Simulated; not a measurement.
Runs of the program on TiTe. Symmetry: Fm-3m, No. 225, cubic system. Conventional cell: a = 6.100 Å, b = 6.100 Å, c = 6.100 Å, α = 90.00°, β = 90.00°, γ = 90.00°. Ti (site symmetry m-3m) has 6 Te at 3.05 Å as nearest neighbours. Te (site symmetry m-3m) has 6 Ti at 3.05 Å as nearest neighbours. The cell comes from a database or a generator and needn't be the stable form of this composition.

```tsv
level	spin	k mesh	gap on the mesh (eV)	pressure (GPa)	relaxed volume (Å³/atom)
BLYP	off	8 × 8 × 8	none	0.0	24.14
PBEsol	off	8 × 8 × 8	none	0.0	21.54
RPBE	off	8 × 8 × 8	none	0.0	23.22
LDA	off	8 × 8 × 8	none	0.0	20.94
LDA	SOC, no magnetisation	6 × 6 × 6	none	0.0	20.98
revPBE	off	8 × 8 × 8	none	0.0	(b)
PBE	off	8 × 8 × 8	none	0.0	(a)
```

Alike in all rows: task relaxation of cell and atoms; potentials or basis built-in PAW; cell relaxed; cutoff (eV) 420; smearing fermi-dirac 0.05 eV.

**Question.** Estimate the missing entries.

**Answer.** (a) 22.57; (b) 23.04.

Caveats: the plane-wave basis is chosen anew once the cell has moved, so the energies of steps on either side of that aren't comparable; the PAW data sets come from PBE, with cores solved anew for the run's functional, which leaves a small shift of forces and pressure (some runs); the volume moved by over 15 % (some runs).

A k mesh can miss the band edges, and rows without SOC leave out spin-orbit coupling on Te.

A gap of «none» marks a metal or a gap under the smearing width.

Wall times with 2 atoms in the input: revPBE cell relaxation, 6 s; RPBE cell relaxation, 6.3 s; LDA cell relaxation, 6.4 s; PBEsol cell relaxation, 6.5 s; PBE cell relaxation, 6.6 s; BLYP cell relaxation, 6.7 s; LDA cell relaxation with spin-orbit coupling, 20 s. They ran on 2 threads of AMD EPYC 7R43 (Zen 3). This isn't a like-for-like benchmark. The hosts were shared, so the times are rough. The program was a development build.
